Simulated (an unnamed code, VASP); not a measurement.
**Two plane-wave programs on MnS2**

INCAR

```
SYSTEM = MnS2
  PREC = Accurate
  ENCUT = 520
  EDIFF = 1E-6
  ISMEAR = -1
  SIGMA = 0.05
  LREAL = .FALSE.
  LASPH = .TRUE.
  NELM = 100
  ALGO = Normal
  ISIF = 2
  LWAVE = .FALSE.
  LCHARG = .FALSE.
  ISPIN = 2
  MAGMOM = 4 0 0
  LORBIT = 11
  LMAXMIX = 4
  GGA = RE
```

KPOINTS

```
regular mesh
0
G
  6 6 6
  0 0 0
```

The input POSCAR:

```
MnS2
1.0
    0.0000000000      2.8521457500      2.8521457500
    2.8521457500      0.0000000000      2.8521457500
    2.8521457500      2.8521457500      0.0000000000
Mn S
1 2
Direct
    0.0000000000      0.0000000000      0.0000000000
    0.2500000000      0.2500000000      0.2500000000
    0.7500000000      0.7500000000      0.7500000000
```

KPOINTS_OPT

```
path GXWKGLUWLK,UX
10
line-mode
reciprocal
 0.0000000000  0.0000000000  0.0000000000  G
 0.5000000000  0.0000000000  0.5000000000  X

 0.5000000000  0.0000000000  0.5000000000  X
 0.5000000000  0.2500000000  0.7500000000  W

 0.5000000000  0.2500000000  0.7500000000  W
 0.3750000000  0.3750000000  0.7500000000  K

 0.3750000000  0.3750000000  0.7500000000  K
 0.0000000000  0.0000000000  0.0000000000  G

 0.0000000000  0.0000000000  0.0000000000  G
 0.5000000000  0.5000000000  0.5000000000  L

 0.5000000000  0.5000000000  0.5000000000  L
 0.6250000000  0.2500000000  0.6250000000  U

 0.6250000000  0.2500000000  0.6250000000  U
 0.5000000000  0.2500000000  0.7500000000  W

 0.5000000000  0.2500000000  0.7500000000  W
 0.5000000000  0.5000000000  0.5000000000  L

 0.5000000000  0.5000000000  0.5000000000  L
 0.3750000000  0.3750000000  0.7500000000  K

 0.6250000000  0.2500000000  0.6250000000  U
 0.5000000000  0.0000000000  0.5000000000  X
```

input.yaml

```yaml
crystal:
  lattice:
    - [0.0, 2.85214575, 2.85214575]
    - [2.85214575, 0.0, 2.85214575]
    - [2.85214575, 2.85214575, 0.0]
  atoms:
    - { symbol: Mn, position: [0.0, 0.0, 0.0], spin: 4.0 }
    - { symbol: S, position: [0.25, 0.25, 0.25] }
    - { symbol: S, position: [0.75, 0.75, 0.75] }
hamiltonian:
  xc: revpbe
  pseudopotentials: { kind: paw }
magnetization:
  spin_polarized: true
kpoints:
  mp_grid: { grid: [6, 6, 6] }
  band_path:
    path:
      - [[0.0, 0.0, 0.0], [0.5, 0.0, 0.5], [0.5, 0.25, 0.75], [0.375, 0.375, 0.75], [0.0, 0.0, 0.0], [0.5, 0.5, 0.5], [0.625, 0.25, 0.625], [0.5, 0.25, 0.75], [0.5, 0.5, 0.5], [0.375, 0.375, 0.75]]
      - [[0.625, 0.25, 0.625], [0.5, 0.0, 0.5]]
    npoints: 14
scf:
  occupations: { method: fermi_dirac, width: 0.05 }
  n_extra_bands: 7
output:
  forces: true
  stress: true
  eigenvalues: true
  fatbands: true
  write_density: true
  write_potential: true
  elf: true
  volumetric_format: npy
```

Measurements of this composition are mostly on another form, of space group No. 205.

Alike in both runs: task band structure; functional revPBE; k mesh 6 × 6 × 6; occupations fermi-dirac, width 0.05 eV; collinear spin, ferromagnetic start.

```csv
,VASP,unnamed code
version,VASP 6.6.1,unnamed code
potentials or method,"VASP PAW PBE potentials, release 64 (Mn_pv, S)",unnamed-code PAW
plane-wave cutoff (eV),520,420
valence electrons in the cell,25,27
```

VASP gave:

- gap on the k mesh at the Fermi level (eV): none
- pressure (GPa): 6.1
- net moment per atom (μB): 0.75
- size of the moment on the site where the two differ most (μB): 2.59

Q: Which values does the unnamed code return?

A: gap on the k mesh at the Fermi level (eV): none; pressure (GPa): 6.2; net moment per atom (μB): 0.74; size of the moment on the site where the two differ most (μB): 2.51.

Site moments also hang on the region over which each program counts them. A gap of «none» marks a metal or a gap that the smearing closes. The two sets of potentials don't hold the same shells in valence.

Caveats: a cell with one magnetic atom can't hold antiferromagnetic order, which such compounds often take; semilocal functionals often make such compounds metallic where correlation or magnetic order opens a gap, which also shifts bond lengths; the PAW data sets were made with another functional, which shifts forces and pressure a little (VASP); the PAW data sets come from PBE, with cores solved anew for the run's functional, which leaves a small shift of forces and pressure (unnamed code).

How long it took:

- unnamed code: 7.2 s of wall time on 2 threads of an Arm Neoverse V2, started by `dft run input.yaml --threads 2 --pin off --max-ram 5632MiB --backend cpu --events-out ev --progress --plain --runs-dir out`.

Each time is that of a single run on a host shared with other jobs, which can slow it. A time includes anything else that the run computed. The unnamed code was a development build. These times show the scale of the cost.
